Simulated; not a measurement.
The base level is the program, DFT PBE, scalar-relativistic, plane waves, PAW. All cells share a 420 eV cutoff and Γ-centred k meshes spaced about 0.3 Å⁻¹ or finer (0.25 for metals, 2π included). No spin polarisation.

Structures of MgSnO2, relaxed with PBE:

A.

Space group P4mm (No. 99). a = 3.900 Å, b = 3.900 Å, c = 5.276 Å, α = 90.00°, β = 90.00°, γ = 90.00°
```json
{"atom": "Mg", "site": "1b", "symmetry": "4mm", "x": "0.5000", "y": "0.5000", "z": "0.9009"}
{"atom": "Sn", "site": "1a", "symmetry": "4mm", "x": "0.0000", "y": "0.0000", "z": "0.1980"}
{"atom": "O", "site": "2c", "symmetry": "2mm.", "x": "0.0000", "y": "0.5000", "z": "0.9905"}
```

B.

Space group P4/nmm:1 (No. 129). a = 3.961 Å, b = 3.961 Å, c = 9.303 Å, α = 90.00°, β = 90.00°, γ = 90.00°
```csv
atom,site,symmetry,x,y,z
Mg,2c,4mm,0.0000,0.5000,0.4831
Sn,2c,4mm,0.0000,0.5000,0.1217
O,2b,-4m2,0.5000,0.5000,0.5000
O,2a,-4m2,0.5000,0.5000,0.0000
```

With PBE the energies per atom relative to A are: B −22 meV.

**Question.** Does r2SCAN, as single points on these cells at 500 eV, keep the order?

**Answer.** The order stays B < A.

```csv
cell,group,"coarse PBE screen (meV/atom, to 10)","PBE, fine mesh (meV/atom)",r2SCAN at the PBE cell (meV/atom),r2SCAN pressure (GPa),gap PBE (eV),gap r2SCAN (eV)
A,P4mm,0,0,0,-3.1,1.71,2.12
B,P4/nmm,-20,-22,-15,-3.2,1.88,2.33
```

Energies count from A, gaps are read on the mesh, and pressure is positive in compression.

Weakly bound directions are ill-defined at this level, which has no dispersion term (P4mm), and this can change margins and order among such cells. Kohn–Sham gaps at this level usually fall short of measured ones. With atoms moved at random, A (by 86 meV/atom) and B (by 11 meV/atom) fell into a lower structure.

Wall-clock times with 4 to 8 atoms in the input, where recorded: r2SCAN single point (2 runs), 20 to 36 s each; PBE cell relaxation (2 runs), 26 s to 2.4 min each. They ran on one thread of Intel Xeon at 2.7 GHz. Launch command: `dft run input.yaml --threads 1 --pin off --max-ram 2560MiB --backend cpu --events-out ev --progress --plain --runs-dir out`. Each time covers all that its run computed. The hosts were shared, so the times are rough. The program was a development build.
